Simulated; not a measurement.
Calculated with an electronic-structure code: CO₂, settings compared

Run with:

```bash
dft run input.yaml --threads 1 --pin off --max-ram 2560MiB --backend cpu --events-out ev --progress --plain --runs-dir out
```

The input file (plane waves):

```yaml
crystal:
  lattice:
    - [0.0, 2.131867, 2.131867]
    - [2.131867, 0.0, 2.131867]
    - [2.131867, 2.131867, 0.0]
  atoms:
    - { symbol: C, position: [0.0, 0.0, 0.0] }
    - { symbol: O, position: [0.25, 0.25, 0.25] }
    - { symbol: O, position: [0.75, 0.75, 0.75] }
  symmetry: { tolerance: 0.0003 }
kpoints:
  mp_grid: { grid: [7, 7, 7], shift: [0, 0, 0] }
magnetization:
  spin_polarized: false
scf:
  occupations: { method: fermi_dirac }
hamiltonian:
  pseudopotentials: { kind: paw }
  xc: pbe
basis:
  ecutwfc: 420
output:
  forces: true
  stress: true
  eigenvalues: true
relax:
  max_steps: 40
  cell: {}
```

Origin of the cell: a known structure type with other elements, at an estimated volume, so it need not be a known compound.

The smearing width isn't typed, so it takes its default of 0.1 eV.

Output of this run (shortened):

```
SCF iter   1: F=—  HF=-1373.529823 eV  Δρ=1.89e-2  dr2=6.10e-2
SCF iter   2: F=—  HF=-1373.519658 eV  Δρ=5.70e-3  dr2=4.07e-3
SCF iter   3: F=—  HF=-1373.518928 eV  Δρ=4.49e-4  dr2=2.87e-5
SCF iter   4: F=—  HF=-1373.518922 eV  Δρ=3.51e-5  dr2=1.79e-7
SCF iter   5: F=-1373.518922 eV  HF=-1373.518922 eV  Δρ=4.68e-6  dr2=3.36e-9
SCF iter   6: F=-1373.518922 eV  HF=-1373.518922 eV  Δρ=5.92e-7  dr2=6.21e-11
relax step   1: F+E_penalty+E_count = -1373.518922 eV  Δ(F+E_penalty+E_count) = +0.000e0 eV  max|allowed force component| = 3.701e-17 eV/Å  Δτ_max = 0.0000 Å  P = +38.837 GPa  Ω = 19.378 Å³ […]
relax step   2: F+E_penalty+E_count = -1373.762425 eV  Δ(F+E_penalty+E_count) = -2.435e-1 eV  max|allowed force component| = 1.234e-16 eV/Å  Δτ_max = 0.0000 Å  P = +16.131 GPa  Ω = 20.903 Å³ […]
relax step   3: F+E_penalty+E_count = -1373.823132 eV  Δ(F+E_penalty+E_count) = -6.071e-2 eV  max|allowed force component| = 1.604e-16 eV/Å  Δτ_max = 0.0000 Å  P = +2.495 GPa  Ω = 22.139 Å³ […]
relax step   4: F+E_penalty+E_count = -1373.823453 eV  Δ(F+E_penalty+E_count) = -3.216e-4 eV  max|allowed force component| = 2.251e-16 eV/Å  Δτ_max = 0.0000 Å  P = +0.190 GPa  Ω = 22.381 Å³ […]
relax step   5: F+E_penalty+E_count = -1373.823325 eV  Δ(F+E_penalty+E_count) = +1.283e-4 eV  max|allowed force component| = 1.203e-16 eV/Å  Δτ_max = 0.0000 Å  P = +0.002 GPa  Ω = 22.401 Å³ […]
relax step   6: F+E_penalty+E_count = -1373.871527 eV  Δ(F+E_penalty+E_count) = -4.820e-2 eV  max|allowed force component| = 1.203e-16 eV/Å  Δτ_max = 0.0000 Å  P = +3.080 GPa  Ω = 22.401 Å³  stress off target by 3.08e0 GPa […]
relax step   7: F+E_penalty+E_count = -1373.872882 eV  Δ(F+E_penalty+E_count) = -1.355e-3 eV  max|allowed force component| = 1.234e-16 eV/Å  Δτ_max = 0.0000 Å  P = +0.461 GPa  Ω = 22.740 Å³ […]
relax step   8: F+E_penalty+E_count = -1373.872536 eV  Δ(F+E_penalty+E_count) = +3.456e-4 eV  max|allowed force component| = 2.282e-16 eV/Å  Δτ_max = 0.0000 Å  P = +0.028 GPa  Ω = 22.799 Å³ […]
relax step   9: F+E_penalty+E_count = -1373.876221 eV  Δ(F+E_penalty+E_count) = -3.685e-3 eV  max|allowed force component| = 1.264e-16 eV/Å  Δτ_max = 0.0000 Å  P = +0.121 GPa  Ω = 22.799 Å³  stress off target by 1.21e-1 GPa […]
relax step  10: F+E_penalty+E_count = -1373.876124 eV  Δ(F+E_penalty+E_count) = +9.754e-5 eV  max|allowed force component| = 1.665e-16 eV/Å  Δτ_max = 0.0000 Å  P = +0.002 GPa  Ω = 22.815 Å³ […]
relax step  11: F+E_penalty+E_count = -1373.876124 eV  Δ(F+E_penalty+E_count) = -7.135e-9 eV  max|allowed force component| = 2.190e-16 eV/Å  Δτ_max = 0.0000 Å  P = +0.002 GPa  Ω = 22.815 Å³  stress off target by 2.48e-3 GPa […]
SCF 11 converged in 4 iterations: F = -1373.876124 eV  dr2 = 5.66e-13
basis re-selected at this cell: Δ(F+E_penalty+E_count) = -7.135e-9 eV, ΔP = +0.000 GPa vs the last step (what re-selecting the basis moved, of the pressure what is left beyond the Pulay corre […]
SCF converged after 4 iterations
Free energy (F): -1373.876124 eV
Harris-Foulkes:  -1373.876124 eV  (|F-HF|=4.55e-13)
Internal energy: -1373.802092 eV  (E = F + TS)
E sigma→0 (E₀):  -1373.839108 eV
Entropy (-TS):   -0.074032 eV (-24.677 meV/atom)
Fermi energy:    7.545992 eV
--- Per-component energies (eV) ---
  E_band       = -9.184310
  E_kinetic    = 417.156621
  E_local      = -604.296051  (includes V_loc(G=0)·N_el)
  E_nonlocal   = 124.084209
  E_hartree    = 182.962546
  E_xc         = -189.858572
  E_vxc        = -240.370623  (∫ρ·V_xc dr)
  E_paw        = -410.058740  (= ΣΔE_a)
  E_vpaw       = -71.688116  (= ΣTr[D̂ρ^β])
  E_aug_tail   = 0.004574  (compensation charges beyond the density's cutoff)
  E_ewald      = -893.796678
  E_smearing   = -0.074032  (= −TS)
  Σ components = -1373.876124   (vs F -1373.876124, Δ=0.00e0)
--- Forces (eV/Å), atoms counted from 1 ---
  atom   1  C      0.000000    -0.000000     0.000000
  atom   2  O      0.000000     0.000000     0.000000
  atom   3  O     -0.000000    -0.000000    -0.000000
  max |Σ_I F_I| component: 6.48e-17 eV/Å
--- Stress (GPa, compression-positive) ---
        0.002484      -0.000000      -0.000000
       -0.000000       0.002484      -0.000000
       -0.000000      -0.000000       0.002484
  P = ⅓ Tr σ = 0.0025 GPa (0.025 kbar)
--- Relaxed structure (8 steps of the walk, 8 accepted, 3 SCFs on fresh bases) ---
  F+E_penalty+E_count = -1373.876124 eV   max|allowed force component| = 2.190e-16 eV/Å   (the final SCF, on the basis selected at the relaxed cell)
  cell:  # Å, volume = 22.8153 Å³
    - [0.0, 2.251119, 2.251119]
    - [2.251119, 0.0, 2.251119]
    - [2.251119, 2.251119, 0.0]
  atoms:
    - { symbol: C, position: [0.0, 0.0, 0.0] }
    - { symbol: O, position: [0.25, 0.25, 0.25] }
    - { symbol: O, position: [0.750000, 0.750000, 0.750000] }
```

The same input was run again with these changes:

1. `scf.mixing.preconditioner` default → kerker_dos; `scf.lower_state_search` default → full
2. `scf.n_extra_bands` default → 2
3. `kpoints.mp_grid.grid` [7, 7, 7] → [5, 5, 5]
4. `basis.ecutwfc` 420 → "400 eV"; `scf.mixing.algorithm` default → anderson; `scf.mixing.beta` default → 0.2; `scf.mixing.ndim` default → 2; `basis.xc_grid` default → 4

| run | end | SCF iterations | volume (Å³/atom) | max force component (eV/Å) | moment (μB) | ΔE(σ→0) (meV/atom) |
| --- | --- | --- | --- | --- | --- | --- |
| base | converged | 49 | 7.61 | 0.000 | – | 0 |
| 1 | converged | 77 | 7.61 | 0.000 | – | 0.00 |
| 2 | converged | 49 | 7.61 | 0.000 | – | 0.00 |
| 3 | converged | 41 | 7.60 | 0.000 | – | 1.79 |
| 4 | converged | 97 | 7.61 | 0.000 | – | 5.66 |

Energies are compared only where functional, datasets, charge and starting cell are the same.

Caveats of the base run: no spin, though holes on the anions or broken bonds may carry moments; the k mesh is coarse if the cell is a metal; the relaxation held the start's symmetry, so the end may be a saddle point.

Run 1: the end state was compared with a single point and may differ.
Run 4: the cutoff lies below the datasets' advice.

The base run took 9.5 s of wall time on 1 CPU thread(s) of a shared host, from the program's own first density.
